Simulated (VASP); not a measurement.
# HfSiO4 (Cmcm) in VASP: notebook

One crystal, HfSiO4, is run at these levels: PBE; tasks: relaxation of cell and atoms.

All numbers are computed with VASP 6.6.1; they aren't measurements. Logs are shortened: lines on timing, memory, paths and dates and some standing lists are left out, and cuts for length are marked.

### Step 1. The structure

It takes space group Cmcm (No. 63, orthorhombic). Conventional cell: a = 5.470 Å, b = 8.190 Å, c = 6.694 Å, α = 90.00°, β = 90.00°, γ = 90.00°. Hf (site symmetry 2/m) has 6 O at 2.01 to 2.17 Å as nearest neighbours. Si (site symmetry m2m) is surrounded by 4 O at 1.61 to 1.68 Å. Around O (site symmetry m) lie 1 Si at 1.68 Å. O (site symmetry m) is surrounded by 1 Si at 1.61 Å.

The cell was built by a generator and needn't be a form met in nature.

### Step 2. Relaxation of cell and atoms, PBE

Input file INCAR:

```
PREC = Accurate ; ENCUT = 520
EDIFF = 1E-6 ; ISMEAR = 0
SIGMA = 0.03 ; LREAL = False
LASPH = True ; NELM = 120
ALGO = Normal ; ISIF = 3
LWAVE = False ; LCHARG = False
GGA = PE ; IBRION = 2
NSW = 90 ; EDIFFG = -0.01
KPAR = 4
```

Input file KPOINTS:

```
Automatic mesh
0
Gamma
  6 6 4
```

Input file POSCAR:

```
HfSiO4
1.0
    2.7350000000     -4.0950000000      0.0000000000
    2.7350000000      4.0950000000      0.0000000000
    0.0000000000      0.0000000000      6.6940000000
Hf Si O
2 2 8
Direct
    0.0000000000      0.0000000000      0.5000000000
    0.0000000000      0.0000000000      0.0000000000
    0.6488400500      0.3511599500      0.7500000000
    0.3511599500      0.6488400500      0.2500000000
    0.2790958800      0.2148712100      0.7500000000
    0.7851287900      0.7209041200      0.7500000000
    0.7583638600      0.2416361400      0.9501045700
    0.7583638600      0.2416361400      0.5498954300
    0.2148712100      0.2790958800      0.2500000000
    0.7209041200      0.7851287900      0.2500000000
    0.2416361400      0.7583638600      0.0498954300
    0.2416361400      0.7583638600      0.4501045700
```

Potentials or basis: VASP PAW PBE potentials, release 64 (Hf_pv, Si, O).

The run is started by

```sh
cat potpaw_PBE.64/Hf_pv/POTCAR potpaw_PBE.64/Si/POTCAR potpaw_PBE.64/O/POTCAR > POTCAR
mpirun -np 4 vasp_std > vasp.out
```

OUTCAR:

```text
PREC = Accurate
   ENCUT = 520
   EDIFF = 1E-6
   ISMEAR = 0
   LREAL = False
   LASPH = True
   NELM = 120
   ISIF = 3
   GGA = PE
   IBRION = 2
   NSW = 90
   EDIFFG = -0.01

 ion  position               nearest neighbor table
   1  0.000  0.000  0.500-   8 2.01  12 2.01   5 2.17   9 2.17  10 2.17   6 2.17   3 3.33   4 3.33
                             2 3.35   2 3.35   3 3.43   4 3.43   3 3.43   4 3.43
   2  0.000  0.000  0.000-   7 2.01  11 2.01   5 2.17   9 2.17  10 2.17   6 2.17   3 3.33   4 3.33
                             1 3.35   1 3.35   3 3.43   4 3.43   3 3.43   4 3.43
   3  0.649  0.351  0.750-   7 1.61   8 1.61   5 1.68   6 1.68   1 3.33   2 3.33   1 3.43   2 3.43
                             1 3.43   2 3.43
   4  0.351  0.649  0.250-  11 1.61  12 1.61   9 1.68  10 1.68   1 3.33   2 3.33   1 3.43   2 3.43
                             1 3.43   2 3.43
   5  0.279  0.215  0.750-   3 1.68   2 2.17   1 2.17
   6  0.785  0.721  0.750-   3 1.68   2 2.17   1 2.17
   7  0.758  0.242  0.950-   3 1.61   2 2.01
   8  0.758  0.242  0.550-   3 1.61   1 2.01
   9  0.215  0.279  0.250-   4 1.68   2 2.17   1 2.17
  10  0.721  0.785  0.250-   4 1.68   2 2.17   1 2.17
  11  0.242  0.758  0.050-   4 1.61   2 2.01
  12  0.242  0.758  0.450-   4 1.61   1 2.01

  LATTYP: Found a base centered orthorhombic cell.
 ALAT       =     5.4700000000
 B/A-ratio  =     1.4972577697
 C/A-ratio  =     1.2237659963

  Lattice vectors:

 A1 = (   2.7350000000,  -4.0950000000,   0.0000000000)
 A2 = (   2.7350000000,   4.0950000000,   0.0000000000)
 A3 = (   0.0000000000,   0.0000000000,   6.6940000000)

Analysis of symmetry for initial positions (statically):
=====================================================================
 Subroutine PRICEL returns:
 Original cell was already a primitive cell.

 Routine SETGRP: Setting up the symmetry group for a
 base centered orthorhombic supercell.

 Subroutine GETGRP returns: Found  8 space group operations
 (whereof  4 operations were pure point group operations)
 out of a pool of  8 trial point group operations.

The static configuration has the point symmetry C_2h.
 The point group associated with its full space group is D_2h.

Analysis of symmetry for dynamics (positions and initial velocities):
=====================================================================
 Subroutine PRICEL returns:
 Original cell was already a primitive cell.

 Routine SETGRP: Setting up the symmetry group for a
 base centered orthorhombic supercell.

 Subroutine GETGRP returns: Found  8 space group operations
 (whereof  4 operations were pure point group operations)
 out of a pool of  8 trial point group operations.

The dynamic configuration has the point symmetry C_2h.
 The point group associated with its full space group is D_2h.

 Subroutine INISYM returns: Found  8 space group operations
 (whereof  4 operations are pure point group operations),
 and found     1 'primitive' translations

----------------------------------------------------------------------------------------

                                     Primitive cell

  volume of cell :     149.9433

  direct lattice vectors                    reciprocal lattice vectors
     2.735000000 -4.095000000  0.000000000     0.182815356 -0.122100122  0.000000000
     2.735000000  4.095000000  0.000000000     0.182815356  0.122100122  0.000000000
     0.000000000  0.000000000  6.694000000     0.000000000  0.000000000  0.149387511

  length of vectors
     4.924352749  4.924352749  6.694000000     0.219840611  0.219840611  0.149387511

  position of ions in fractional coordinates (direct lattice)
     0.000000000  0.000000000  0.500000000
     0.000000000  0.000000000  0.000000000
     0.648840050  0.351159950  0.750000000
     0.351159950  0.648840050  0.250000000
     0.279095880  0.214871210  0.750000000
     0.785128790  0.720904120  0.750000000
     0.758363860  0.241636140  0.950104570
     0.758363860  0.241636140  0.549895430
     0.214871210  0.279095880  0.250000000
     0.720904120  0.785128790  0.250000000
     0.241636140  0.758363860  0.049895430
     0.241636140  0.758363860  0.450104570

  ion indices of the primitive-cell ions
   primitive index   ion index
                 1           1
                 2           2
                 3           3
                 4           4
                 5           5
                 6           6
                 7           7
                 8           8
                 9           9
                10          10
                11          11
                12          12

----------------------------------------------------------------------------------------

 KPOINTS: Automatic mesh

Automatic generation of k-mesh.
 Grid dimensions read from file:
 generate k-points for:    6    6    4

 Generating k-lattice:

  Cartesian coordinates                     Fractional coordinates (reciprocal lattice)
     0.030469226 -0.020350020  0.000000000     0.166666667 -0.000000000  0.000000000
     0.030469226  0.020350020  0.000000000    -0.000000000  0.166666667  0.000000000
     0.000000000  0.000000000  0.037346878     0.000000000  0.000000000  0.250000000

  Length of vectors
     0.036640102  0.036640102  0.037346878

  Shift w.r.t. Gamma in fractional coordinates (k-lattice)
     0.000000000  0.000000000  0.000000000

 Subroutine IBZKPT returns following result:
 ===========================================

 Found     39 irreducible k-points:

 Following reciprocal coordinates:
            Coordinates               Weight
  0.000000  0.000000  0.000000      1.000000
  0.166667  0.000000  0.000000      4.000000
  0.333333  0.000000  0.000000      4.000000
  0.500000  0.000000  0.000000      2.000000
  0.166667  0.166667  0.000000      2.000000
  0.333333  0.166667  0.000000      4.000000
[... 16 lines left out ...]
  0.333333  0.333333  0.250000      4.000000
  0.500000  0.333333  0.250000      8.000000
 [... further k-points ...]
   k-points           NKPTS =     39   k-points in BZ     NKDIM =     39   number of bands    NBANDS=     45
   number of dos      NEDOS =    301   number of ions     NIONS =     12
   total plane-waves  NPLWV =  80000
   dimension x,y,z NGX =    40 NGY =   40 NGZ =   50
   dimension x,y,z NGXF=    80 NGYF=   80 NGZF=  100
   ions per type =               2   2   8
   NGX,Y,Z   is equivalent  to a cutoff of  13.50, 13.50, 12.42 a.u.
   NGXF,Y,Z  is equivalent  to a cutoff of  27.01, 27.01, 24.84 a.u.
 SYSTEM =  unknown system
   PREC   = accura    normal or accurate (medium, high low for compatibility)
   ISTART =      0    job   : 0-new  1-cont  2-samecut
   ICHARG =      2    charge: 1-file 2-atom 10-const
   ISPIN  =      1    spin polarized calculation?
   LNONCOLLINEAR =      F non collinear calculations
   LSORBIT =      F    spin-orbit coupling
   LASPH  =      T    aspherical Exc in radial PAW
   ENCUT  =  520.0 eV  38.22 Ry    6.18 a.u.   9.16  9.16 12.45*2*pi/ulx,y,z
   NELM   =    120;   NELMIN=  2; NELMDL= -5     # of ELM steps
   EDIFF  = 0.1E-05   stopping-criterion for ELM
   LREAL  =      F    real-space projection
   EDIFFG = -.1E-01   stopping-criterion for IOM
   NSW    =     90    number of steps for IOM
   IBRION =      2    ionic relax: 0-MD 1-quasi-New 2-CG
   NFREE  =      1    steps in history (QN), initial steepest desc. (CG)
   ISIF   =      3    stress and relaxation
   ISYM   =      2    0-nonsym 1-usesym 2-fastsym
   POTIM  = 0.5000    time-step for ionic-motion
   TEBEG  =    0.0;   TEEND  =   0.0 temperature during run
   PSTRESS=    0.0 pullay stress
   NELECT =      76.0000    total number of electrons
   NUPDOWN=      -1.0000    fix difference up-down
   EMIN   =  10.00;   EMAX   =-10.00  energy-range for DOS
   EFERMI =   0.00;   METHOD = LEGACY
   ISMEAR =     0;   SIGMA  =   0.03  broadening in eV -4-tet -1-fermi 0-gaus
   EFERMI_NEDOS =   21; number of points for ismear=-14 and -15
   IALGO  =     38    algorithm
   IMIX   =      4    mixing-type and parameters
     AMIX     =   0.40;   BMIX     =  1.00
     AMIX_MAG =   1.60;   BMIX_MAG =  1.00
  volume/ion in A,a.u.               =      12.50        84.32
  Fermi-wavevector in a.u.,A,eV,Ry     =   1.305280  2.466622 23.181009  1.703756
  Thomas-Fermi vector in A             =   2.436160
   LORBIT       =      0    0 simple, 1 ext, 2 COOP (PROOUT), +10 PAW based schemes
   GGA     = PE    functional components
   LHFCALC =     F    Hartree Fock is set to
   AEXX    =    0.0000 exact exchange contribution
   IVDW    =     0    specifies the selected vdW correction
   LEPSILON=     F    determine dielectric tensor
   LRPA    =     F    only Hartree local field effects (RPA)
 conjugate gradient relaxation of ions
 non-spin polarized calculation
 Gauss-broadening in eV      SIGMA  =   0.03
  energy-cutoff  :      520.00
  volume of cell :      149.94
 maximum number of plane-waves:      4066
 NGX is ok and might be reduce to    40
   NGX = 19   NGY = 19   NGZ = 25

--------------------------------------- Ionic step        1  -------------------------------------------

 number of electron      75.9999979 magnetization

 Free energy of the ion-electron system (eV)
  ---------------------------------------------------
  ext. energy  EPLUGINS =         0.00000000
  ---------------------------------------------------
  free energy    TOTEN  =      -107.08105110 eV

  energy without entropy =     -107.08105110  energy(sigma->0) =     -107.08105110

------------------------ aborting loop because EDIFF is reached ----------------------------------------

  FORCE on cell =-STRESS in cart. coord.  units (eV):
  Direction    XX          YY          ZZ          XY          YZ          ZX
  --------------------------------------------------------------------------------------
  -------------------------------------------------------------------------------------
  Total       -0.0274568      0.0841728      0.0238077      0.0000000     -0.0000000      0.0000000
  in kB       -0.2933824      0.8994052      0.2543910      0.0000000     -0.0000000      0.0000000
  external PRESSURE =       0.2868046 kB  Pullay stress =       0.0000000 kB
[... 261 lines left out ...]
  energy  without entropy=     -107.0826037850  energy(sigma->0) =     -107.08260378

--------------------------------------- Ionic step        7  -------------------------------------------

 number of electron      75.9999982 magnetization

 Free energy of the ion-electron system (eV)
  ---------------------------------------------------
  ext. energy  EPLUGINS =         0.00000000
  ---------------------------------------------------
  free energy    TOTEN  =      -107.08261134 eV

  energy without entropy =     -107.08261134  energy(sigma->0) =     -107.08261134

 E-fermi :   2.4674     XC(G=0): -10.1535

 val. band max:        2.2501602833   @ k =   0.0000   0.0000   0.0000
 cond. band min:       5.4311689140   @ k =   0.5000   0.5000   0.0000
 fundamental gap:      3.1810086307
 Fermi energy:         2.4673690336

 k-point     1 :       0.0000    0.0000    0.0000
  band No.  band energies     occupation
      1     -27.9170      2.00000
      2     -27.7401      2.00000
      3     -27.6467      2.00000
      4     -27.5851      2.00000
      5     -27.5546      2.00000
      6     -27.5231      2.00000
[... 1141 lines left out ...]
     44       7.9340      0.00000
     45       8.5294      0.00000

 [... further k-points ...]

------------------------ aborting loop because EDIFF is reached ----------------------------------------

  FORCE on cell =-STRESS in cart. coord.  units (eV):
  Direction    XX          YY          ZZ          XY          YZ          ZX
  --------------------------------------------------------------------------------------
  -------------------------------------------------------------------------------------
  Total        0.0117152      0.0038609     -0.0095757      0.0000000     -0.0000000      0.0000000
  in kB        0.1251640      0.0412499     -0.1023060      0.0000000     -0.0000000      0.0000000
  external PRESSURE =       0.0213693 kB  Pullay stress =       0.0000000 kB
[... 27 lines left out ...]
  FREE ENERGIE OF THE ION-ELECTRON SYSTEM (eV)
  ---------------------------------------------------
  free  energy   TOTEN  =      -107.0826113434 eV

  energy  without entropy=     -107.0826113434  energy(sigma->0) =     -107.08261134

 reached required accuracy - stopping structural energy minimisation
```

It took 3 min on 4 MPI ranks of Intel Xeon Platinum 8559C (Emerald Rapids), shared host; peak memory 0.41 GiB.

Results:

```yaml
Free_energy: -107.0826 eV
Relaxed_volume: 12.50 Å³/atom
Relaxed_cell: a = 4.927 Å, b = 4.927 Å, c = 6.693 Å, α = 90.00°, β = 90.00°, γ = 112.62°
Space_group_after_relaxing_to_0.05_Å: Cmcm (No. 63)
Energy_gained_by_relaxing: 0.1 meV/atom
Ionic_steps: 7
Pressure_after_relaxing: 0.0 GPa
Largest_force_after_relaxing: 0.004 eV/Å
Band_gap_on_the_k_mesh: 3.18 eV, indirect (least direct gap 3.53 eV)
```

Forces on the atoms (eV/Å):
```
Hf   0.000  0.000  0.000
Hf   0.000  0.000  0.000
Si   0.000 -0.004  0.000
Si   0.000  0.004  0.000
O    0.001 -0.001  0.000
O   -0.001 -0.001  0.000
O    0.000  0.000  0.001
O    0.000  0.000 -0.001
O    0.001  0.001  0.000
O   -0.001  0.001  0.000
O    0.000  0.000 -0.001
O    0.000  0.000  0.001
```

The path:
```
step  energy change (eV)  largest force (eV/Å)  pressure (GPa)  volume (Å³)
   1              0.0000                0.0678            0.03       149.94
   2             -0.0010                0.0436           -0.05       149.99
   3             -0.0012                0.0527           -0.10       150.03
   4             -0.0015                0.0142            0.02       149.96
   5             -0.0016                0.0139            0.02       149.95
   6             -0.0016                0.0182           -0.01       149.97
   7             -0.0016                0.0041            0.00       149.96
```

Final structure:
```xyz
12
Lattice="2.7327 -4.0993 0.0000 2.7327 4.0993 0.0000 0.0000 0.0000 6.6933" Properties=species:S:1:pos:R:3 pbc="T T T"
Hf    0.0000    0.0000    3.3466
Hf    0.0000    0.0000    0.0000
Si    2.7327   -1.2197    5.0199
Si    2.7327    1.2197    1.6733
O     1.3534   -0.2562    5.0199
O     4.1121   -0.2562    5.0199
O     2.7327   -2.1221    6.3560
O     2.7327   -2.1221    3.6839
O     1.3534    0.2562    1.6733
O     4.1121    0.2562    1.6733
O     2.7327    2.1221    0.3373
O     2.7327    2.1221    3.0094
```

Caveat: spin-orbit coupling is left out, which moves the levels of the heavy elements.

### Step 3. Relaxation of cell and atoms, PBE

Input file INCAR:

```
PREC = Accurate ; ENCUT = 520
EDIFF = 1E-7 ; ISMEAR = 0
SIGMA = 0.03 ; LREAL = False
LASPH = True ; NELM = 120
ALGO = Normal ; ISIF = 3
LWAVE = False ; LCHARG = False
GGA = PE ; IBRION = 2
NSW = 60 ; EDIFFG = -0.005
POTIM = 0.3 ; KPAR = 4
```

KPOINTS is that of step 2.

Input file POSCAR:

```
HfSiO4                                  
1.0
    2.7327494334     -4.0993331695      0.0000000000
    2.7327494334      4.0993331695     -0.0000000000
    0.0000000000     -0.0000000000      6.6932517519
  Hf              Si              O             
     2     2     8
Direct
     0.0000000000000000    0.0000000000000000    0.5000000000000000
     0.0000000000000000    0.0000000000000000    0.0000000000000000
     0.6487634558954452    0.3512365441045547    0.7500000000000000
     0.3512365441045547    0.6487634558954452    0.2500000000000000
     0.2788819757958267    0.2163848129070804    0.7500000000000000
     0.7836151870929196    0.7211180242041733    0.7500000000000000
     0.7588404069015323    0.2411595930984677    0.9496104259278240
     0.7588404069015323    0.2411595930984677    0.5503895740721760
     0.2163848129070804    0.2788819757958267    0.2500000000000000
     0.7211180242041733    0.7836151870929196    0.2500000000000000
     0.2411595930984677    0.7588404069015323    0.0503895740721760
     0.2411595930984677    0.7588404069015323    0.4496104259278240
```

Potentials or basis: VASP PAW PBE potentials, release 64 (Hf_pv, Si, O).

The run is started by

```sh
cat potpaw_PBE.64/Hf_pv/POTCAR potpaw_PBE.64/Si/POTCAR potpaw_PBE.64/O/POTCAR > POTCAR
mpirun -np 4 vasp_std > vasp.out
```

Wall time 71 s (4 MPI ranks of Intel Xeon Platinum 8559C (Emerald Rapids), shared host); peak memory 0.39 GiB.

Results (log left out):

| Item | Value |
| --- | --- |
| Free energy | -107.0827 eV |
| Pressure after relaxing | 0.0 GPa |
| Largest force after relaxing | 0.004 eV/Å |
| Band gap on the k mesh | 3.18 eV, indirect (least direct gap 3.53 eV) |

Forces on the atoms (eV/Å):
```
Hf   0.000  0.000  0.000
Hf   0.000  0.000  0.000
Si   0.000 -0.004  0.000
Si   0.000  0.004  0.000
O    0.001 -0.001  0.000
O   -0.001 -0.001  0.000
O    0.000  0.000  0.001
O    0.000  0.000 -0.001
O    0.001  0.001  0.000
O   -0.001  0.001  0.000
O    0.000  0.000 -0.001
O    0.000  0.000  0.001
```

Final structure:
```
Hf Si O
1.0
     2.73275   -4.09933    0.00000
     2.73275    4.09933    0.00000
     0.00000    0.00000    6.69325
Hf Si O
2 2 8
Direct
  0.00000 0.00000 0.50000
  0.00000 0.00000 0.00000
  0.64876 0.35124 0.75000
  0.35124 0.64876 0.25000
  0.27888 0.21638 0.75000
  0.78362 0.72112 0.75000
  0.75884 0.24116 0.94961
  0.75884 0.24116 0.55039
  0.21638 0.27888 0.25000
  0.72112 0.78362 0.25000
  0.24116 0.75884 0.05039
  0.24116 0.75884 0.44961
```

Levels at points of the mesh, in eV from the valence-band top:
```tsv
k point	band 34	band 35	band 36	band 37	band 38	band 39	band 40	band 41	band 42	band 43
(0.00, 0.00, 0.00)	-1.13	-0.76	-0.59	-0.10	0.00	3.53	4.69	5.08	5.49	5.76
(0.50, 0.00, 0.00)	-1.11	-0.98	-0.77	-0.74	-0.45	3.69	5.04	5.17	5.28	5.66
(0.50, 0.50, 0.00)	-1.26	-1.15	-1.10	-0.45	-0.44	3.18	4.59	4.98	5.04	5.64
(0.00, 0.00, 0.50)	-1.08	-1.08	-1.08	-0.08	-0.08	4.31	4.31	5.49	5.49	5.75
(0.50, 0.00, 0.50)	-1.11	-0.87	-0.87	-0.78	-0.78	4.59	4.59	5.38	5.38	5.50
(0.50, 0.50, 0.50)	-1.44	-0.64	-0.64	-0.55	-0.55	4.20	4.20	5.16	5.16	5.24
```

Caveat: the relaxation stopped at its first step, so nothing moved; spin-orbit coupling is left out, which moves the levels of the heavy elements.
